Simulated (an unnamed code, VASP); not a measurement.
TePt: VASP beside the unnamed code

INCAR

```
SYSTEM = TePt
ALGO = Normal ; EDIFF = 1E-7
ENCUT = 520 ; GGA = PE
ISIF = 2 ; ISMEAR = -1
LASPH = .TRUE. ; LCHARG = .FALSE.
LREAL = .FALSE. ; LWAVE = .FALSE.
NBANDS = 15 ; NELM = 100
PREC = Accurate ; SIGMA = 0.05
```

Contents of KPOINTS:

```
k-points
0
G
  8 8 7
  0 0 0
```

Contents of POSCAR:

```
TePt
1.0
    3.9283322593      0.0000000000      0.0000000000
   -1.9641661346      3.4020355361      0.0000000000
    0.0000000000      0.0000000000      3.8338576605
Pt Te
1 1
Direct
    0.0000000000      0.0000000000      0.0000000000
    0.6666666667      0.3333333333      0.5000000000
```

Contents of input.yaml:

```yaml
crystal:
  lattice:
    - [3.9283322593, 0.0, 0.0]
    - [-1.9641661346, 3.4020355361, 0.0]
    - [0.0, 0.0, 3.8338576605]
  atoms:
    - { symbol: Pt, position: [0.0, 0.0, 0.0] }
    - { symbol: Te, position: [0.6666666667, 0.3333333333, 0.5] }
hamiltonian:
  xc: pbe
  pseudopotentials: { kind: paw }
kpoints:
  mp_grid: { grid: [8, 8, 7] }
scf:
  occupations: { method: fermi_dirac, width: 0.05 }
output:
  forces: true
  stress: true
  eigenvalues: true
```

Change from the starting cell: volume scaled by 0.98.

Alike in both runs: task single point; functional PBE; k mesh 8 × 8 × 7; occupations fermi-dirac, width 0.05 eV; no spin polarisation.

|  | VASP | unnamed code |
| --- | --- | --- |
| version | VASP 6.6.1 | unnamed code |
| potentials or method | VASP PAW PBE potentials, release 64 (Pt, Te) | unnamed-code PAW |
| plane-wave cutoff (eV) | 520 | 420 |
| valence electrons in the cell | 16 | 34 |

|  | VASP | unnamed code | unnamed code less VASP |
| --- | --- | --- | --- |
| gap on the k mesh at the Fermi level (eV) | none | none | - |
| pressure (GPa) | -10.8 | -10.7 | +0.17 |
| largest component of the traceless stress (GPa) | 3.30 | 3.26 | -0.035 |

A gap of «none» marks a metal or a gap that the smearing closes. The two sets of potentials don't hold the same shells in valence.

The runs have no spin-orbit coupling, so splittings on Pt, Te are missing.

Time and hardware:

|  | VASP | unnamed code |
| --- | --- | --- |
| wall time | not given | 2.2 s |
| run on | 1 core | 1 thread |
| processor | Intel Xeon Platinum 8259CL (Skylake/Cascade Lake) | Intel Xeon at 2.3 GHz |
| launch command | `mpirun -np 1 vasp_std > vasp.out` | `dft run input.yaml --threads 1 --pin off --max-ram 3584MiB --backend cpu --events-out ev --progress --plain --runs-dir out` |

Each time is that of a single run on a shared host, so it is rough. A time includes anything else that the run computed. The unnamed code was a development build. These times show the scale of the cost.
